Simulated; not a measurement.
The calculation used DFT PBE, scalar-relativistic, plane waves, PAW. Cutoff 420 eV, Γ-centred meshes of about 0.25 Å⁻¹ or finer for metals and 0.3 Å⁻¹ for insulators (2π included), Gaussian smearing. No spin polarisation.

Relaxed structures of Sn₄AsSe, with energies over the first row. Coordination counts As or Se atoms around Sn (for each partner element, those within 1.25 times its shortest distance or 1.15 times the sum of covalent radii, where it is the nearest in units of that sum or under 1.3; the shortest distance is added where it is long for a bond; a slash parts the counts of unlike sites).

```
#   form                            sites  V (Å³/atom)         coordination  ΔE (meV/atom)
1   P4mm  Sn 1b, 1a, 1b, 1a; As 1b; Se 1a         27.1               Sn 1/5              0
2   P3m1  Sn 1a, 1c, 1b, 1c; As 1b; Se 1a         27.1  Sn 3/3 from 4.3 Å/6             14
3  P-3m1          Sn 2d, 2d; As 1a; Se 1b         27.3                 Sn 3             34
4   P4mm      Sn 2c, 1a, 1b; As 1a; Se 1b         27.0    Sn 2 from 3.4 Å/5             73
5   Cmmm          Sn 4i, 4j; As 2a; Se 2c         25.5      Sn 4 from 3.1 Å            102
```

A further structure, relaxed alike:

```cif
data_structure
_symmetry_space_group_name_H-M 'P4/mmm'
_symmetry_Int_Tables_number 123
_cell_length_a 6.5078
_cell_length_b 6.5078
_cell_length_c 4.1387
_cell_angle_alpha 90.000
_cell_angle_beta 90.000
_cell_angle_gamma 90.000
_cell_volume 175.28
loop_
_atom_site_label
_atom_site_type_symbol
_atom_site_symmetry_multiplicity
_atom_site_Wyckoff_symbol
_atom_site_fract_x
_atom_site_fract_y
_atom_site_fract_z
_atom_site_occupancy
Sn1 Sn 4 j 0.74613 0.74613 0.00000 1
As1 As 1 d 0.50000 0.50000 0.50000 1
Se1 Se 1 b 0.00000 0.00000 0.50000 1
```

**Question.** Where does it fall in the ranking, and at what energy?

**Answer.** It is the highest, 118 meV/atom above row 1, with space group P4/mmm (No. 123) and 29.2 Å³/atom. Counting As or Se atoms around Sn, this cell has Sn 4 from 3.1 Å and row 1 has Sn 1/5. Sn has 2 As at 3.07 Å, 2 Se at 3.12 Å and 4 Sn at 3.20–3.30 Å; around As lie 8 Sn at 3.07 Å; around Se lie 8 Sn at 3.12 Å.

The k mesh leaves some 4 meV/atom of noise in the energy of each metallic cell. In P4mm at 27.1 Å³/atom, P3m1, P-3m1, P4mm at 27.0 Å³/atom, Cmmm and others an odd number of electrons in the primitive cell allows no gap without spin; a larger cell or a magnetic state could open one. With atoms moved at random, row 1 (by 9 meV/atom) fell into a lower structure. Row 2, row 3, row 4, row 5 and the further cell had no clear such test and can be saddle points.

Wall times, where recorded: PBE cell relaxation (6 runs, 6 atoms), 2.2 to 6.5 min each on one thread; PBE phonon run, 15 min on 3 threads. They ran on Arm Neoverse V2. Launch command of the longest: `dft run input.yaml --threads 3 --pin off --max-ram 7680MiB --backend cpu --events-out ev --progress --plain --runs-dir out`. This isn't a like-for-like benchmark. The hosts were shared with other jobs. The program was a development build.
